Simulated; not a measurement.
# YB2 (AlB2 type): a single-point run

Wanted: a converged single-point run for YB2 (AlB2 type), and a check of what comes out. The structure is shown as the input types it.

Method: DFT PBE, scalar-relativistic, plane waves, PAW.

3 further runs of the same task are left out: 2 that didn't finish, 1 set aside as unsound or not needed. Runs told in other sessions of the task aren't counted.

## (1) The starting structure

Symmetry: P6/mmm, No. 191, hexagonal system. The conventional cell has a = 2.636 Å, b = 2.636 Å, c = 3.087 Å, α = 90.00°, β = 90.00°, γ = 120.00°. Y (site symmetry 6/mmm) has 12 B at 2.17 Å in its first shell of neighbours. B (site symmetry -6m2) is surrounded by 3 B at 1.52 Å and 6 Y at 2.17 Å.

Structure file:

```cif
data_structure
_symmetry_space_group_name_H-M 'P6/mmm'
_symmetry_Int_Tables_number 191
_cell_length_a 2.6364
_cell_length_b 2.6364
_cell_length_c 3.0867
_cell_angle_alpha 90.000
_cell_angle_beta 90.000
_cell_angle_gamma 120.000
_cell_volume 18.58
loop_
_atom_site_label
_atom_site_type_symbol
_atom_site_symmetry_multiplicity
_atom_site_Wyckoff_symbol
_atom_site_fract_x
_atom_site_fract_y
_atom_site_fract_z
_atom_site_occupancy
Y1 Y 1 a 0.00000 0.00000 0.00000 1
B1 B 2 d 0.33333 0.66667 0.50000 1
```

## (2) Input and run

Contents of input.yaml:

```yaml
crystal:
  lattice:
    - [2.63640875, 0.0, 0.0]
    - [-1.31820437, 2.28319695, 0.0]
    - [0.0, 0.0, 3.08665858]
  atoms:
    - { symbol: "Y", position: [0.0, 0.0, 0.0] }
    - { symbol: B, position: [0.3333333333333, 0.6666666666667, 0.5] }
    - { symbol: B, position: [0.6666666666667, 0.3333333333333, 0.5] }
basis:
  ecutwfc: 420
  ecutrho_ratio: 4
kpoints:
  mp_grid: { grid: [12, 12, 10] }
hamiltonian:
  xc: pbe
scf:
  occupations: { method: gaussian, width: 0.05 }
  max_iter: 75
output:
  forces: true
  stress: true
```

Command:

```console
dft run input.yaml --threads 2 --pin off --max-ram 2662MiB --backend cpu --events-out ev --progress --plain --runs-dir out
```

What happens when this is run?

This run ends as converged. It gives a pressure of 333 GPa, which is large; a structure far from rest gives such values too, whatever the setting.

The structure was scaled down until the atoms press into each other. The shortest distance in the input is 1.52 Å, between atoms 2 (B) and 3 (B).

What to do: restore the intended size.

Cost: of two timed runs behind this (inputs of 3 atoms), the shorter needed 1.2 s of wall time and the longer 16 s, on 2 threads of Arm Neoverse V1. For example: PBE single point, 16 s. The hosts were shared, and the program was a development build.
